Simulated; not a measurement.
input.yaml

```yaml
crystal:
  lattice:
    - [2.6313256057, 0.0, 0.0]
    - [0.0, 2.6313256057, 0.0]
    - [0.0, 0.0, 2.6313256057]
  atoms:
    - { symbol: Ti, position: [0.0, 0.0, 0.0] }
hamiltonian:
  xc: r2scan
  pseudopotentials:
    kind: paw
    paw:
      Ti: "pseudopotentials/Ti.paw"
basis:
  ecutwfc: 500
  fft_grid_basis: typed
kpoints:
  mp_grid: { grid: [13, 13, 13], shift: [0, 0, 0] }
magnetization:
  spin_polarized: false
scf:
  occupations: { method: fermi_dirac, width: 0.1 }
  lower_state_search: "off"
output:
  stress: true
```

Output

```
Engine: dft, x86_64-unknown-linux-gnu
Pseudopotentials: kind: paw
Pseudopotential: Ti, paw, valence charge 12, recommended cutoff 500 eV (meta_gga) 
Functional definition: r2SCAN
  parameter k0 = 0.174
  parameter k1 = 0.065
  parameter a1 = 4.9479
  exchange = r2scan_x(k0 = k0, k1 = k1, a1 = a1)
  correlation = r2scan_c
Crystal: 1 atoms, lattice volume = 18.219 Å³
Basis set: ecut = 500 eV, 461 PW (Γ), exchange–correlation on 80×80×80 points (64 copies of the dense FFT grid, shifted against one another)
Bands: 10, of which v1, the nominal top of the filled ones, is band 6 counted from 1 (5 counted from 0)
Symmetry: 48 space group operations
Space group: Pm-3m (ITA 221), of the structure as read, at distance tolerance 2.6e-5 Å
k-points: 84 of 2197
Non-local potential: Ti, projectors of the file, l = 0: 3, l = 1: 2, l = 2: 3, l = 3: 1
PAW form: soft (Blöchl's): semilocal exchange-correlation on the pseudo side does not see the compensation charge
PAW frozen core: Ti, regenerated for the run's functional (the file was generated under x = pbe(κ = 0.804, μ = 0.2195149727645171), c = pbe(β = 0.06672455060314922))
PAW one-centre angular grid: Ti, 590 points (default); XC on 160 Gauss nodes
Initial density: superposition of atomic densities (neutral atoms: chi_scale 0, normalization atom), corrected by the library's trained network
Initial wavefunctions: pseudopotential atomic-orbital guess
Functional: x = r2scan, c = r2scan; τ floored in thin density (d = 2e-4 eV/Å³)
SCF iter   1: F=-2503.478083 eV  HF=-2503.442406 eV  |F-HF|=3.57e-2  |Δ(HF+E_count)|=         —  Δρ=9.51e-3  dr2=6.86e-3  dr2_τ=1.36e-2  ethr=1.77e-3  ⟨swp⟩=4.8  Hψ=4904  notcnv=0
SCF iter   2: F=-2503.485496 eV  HF=-2503.483966 eV  |F-HF|=1.53e-3  |Δ(HF+E_count)|=   4.16e-2  Δρ=5.01e-3  dr2=1.07e-3  dr2_τ=2.33e-4  ethr=5.71e-5  ⟨swp⟩=2.5  Hψ=2295  notcnv=0
SCF iter   3: F=-2503.485706 eV  HF=-2503.485410 eV  |F-HF|=2.97e-4  |Δ(HF+E_count)|=   1.44e-3  Δρ=2.23e-3  dr2=2.24e-4  dr2_τ=4.08e-5  ethr=8.94e-6  ⟨swp⟩=2.1  Hψ=979  notcnv=0
SCF iter   4: F=-2503.485784 eV  HF=-2503.485781 eV  |F-HF|=2.49e-6  |Δ(HF+E_count)|=   3.72e-4  Δρ=1.50e-4  dr2=1.61e-6  dr2_τ=1.39e-7  ethr=1.86e-6  ⟨swp⟩=2.3  Hψ=1302  notcnv=0
iter 5 did not close the SCF: its close was put off for the readings that it lacked (scf_convergence_deferred on its scf_iter line)
SCF iter   5: F=-2503.485784 eV  HF=-2503.485784 eV  |F-HF|=8.18e-8  |Δ(HF+E_count)|=   3.09e-6  Δρ=2.95e-5  dr2=6.36e-8  dr2_τ=1.02e-8  ethr=1.34e-8  ⟨swp⟩=2.1  Hψ=1395  notcnv=0
SCF iter   6: F=-2503.485784 eV  HF=-2503.485784 eV  |F-HF|=6.76e-10  |Δ(HF+E_count)|=   1.18e-7  Δρ=2.42e-6  dr2=5.98e-10  dr2_τ=6.20e-11  ethr=5.30e-10  ⟨swp⟩=2.0  Hψ=2997  notcnv=0
SCF 1 converged in 6 iterations: F = -2503.485784 eV  dr2 = 5.98e-10
SCF converged after 6 iterations
Free energy (F): -2503.485784 eV
Harris-Foulkes:  -2503.485784 eV  (|F-HF|=6.76e-10)
Internal energy: -2503.418695 eV  (E = F + TS)
E sigma→0 (E₀):  -2503.452240 eV
Entropy (-TS):   -0.067090 eV (-67.090 meV/atom)
Fermi energy:    12.475107 eV
--- Per-component energies (eV) ---
  E_band       = -177.579277
  E_kinetic    = 274.294636
  E_local      = -881.391986  (includes V_loc(G=0)·N_el)
  E_nonlocal   = 9.831173
  E_hartree    = 362.699552
  E_xc         = -92.465199
  E_vxc        = -132.458515  (∫ρ·V_xc dr)
  E_paw        = -1058.203583  (= ΣΔE_a)
  E_vpaw       = -182.561897  (= ΣTr[D̂ρ^β])
  E_aug_tail   = 0.000081  (compensation charges beyond the density's cutoff)
  E_vtau       = 9.307742  (kinetic-family band-sum trace: ∫τ·v_τ [+ j·A + Jᵃ·Aᵃ] dr)
  E_ewald      = -1117.929912
  E_core_change = -0.253457  (= ΣΔE_core)
  E_smearing   = -0.067090  (= −TS)
  E_closure    = 0.000000  (closes the sum)
  Σ components = -2503.485784   (vs F -2503.485784, Δ=0.00e0)
--- Stress (GPa, compression-positive) ---
       -0.281247       0.000000       0.000000
        0.000000      -0.281247       0.000000
        0.000000       0.000000      -0.281247
  P = ⅓ Tr σ = -0.2812 GPa (-2.812 kbar)
```

Command:

```sh
dft run input.yaml --threads 1 --pin off --max-ram 3584MiB --backend cpu --events-out ev --progress --plain --runs-dir out
```

On 1 thread of Intel(R) Xeon(R) Platinum 8259CL CPU @ 2.50GHz (Skylake/Cascade Lake) (shared host) this took about 3.5 s of wall time and 3.5 s of CPU time.
